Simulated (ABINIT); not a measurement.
Runs of ABINIT 10.8.3 (patched build) on TiO. Symmetry: P4/mmm, No. 123, tetragonal system. The conventional cell has a = 3.009 Å, b = 3.009 Å, c = 3.680 Å, α = 90.00°, β = 90.00°, γ = 90.00°. Ti (site symmetry 4/mmm) has 2 O at 1.84 Å as nearest neighbours. O (site symmetry 4/mmm) has 2 Ti at 1.84 Å as nearest neighbours. The cell was built by a generator and needn't be a form met in nature.

```tsv
level	gap on the mesh (eV)	pressure (GPa)
WC	none	-3.6
r2SCAN	none	0.4
RPBE	none	2.9
AM05	none	(c)
BLYP	none	2.9
PW91	none	-0.5
LDA	none	(b)
revPBE	none	2.1
SCAN	none	(a)
PBEsol	none	-3.5
```

Alike in all rows: task single point; potentials or basis JTH PAW PBE v2.0; no spin polarisation; cell as given; k mesh 9 × 9 × 7; cutoff (eV) 762; smearing fermi-dirac 0.05 eV.

Fill in the values left out.

(a) -0.3; (b) -6.8; (c) -3.0.

Caveats: the PAW data sets were made with another functional, which shifts forces and pressure a little; semilocal functionals often make such compounds metallic where correlation or magnetic order opens a gap, which also shifts bond lengths; the atomic spheres overlap.

A gap of «none» marks a metal or a gap under the smearing width.

Runs at the PBE level aren't shown here.

Timing: 10 timed runs behind this (inputs of 2 atoms) needed 52 s to 3.4 min of wall time each (median 62 s), on one thread of Intel Xeon Platinum 8488C (Sapphire Rapids). Among them: WC single point, 52 s; BLYP single point, 56 s; PBEsol single point, 69 s; r2SCAN single point, 3.4 min. This isn't a like-for-like benchmark. The hosts were shared with other jobs, which can slow a run.
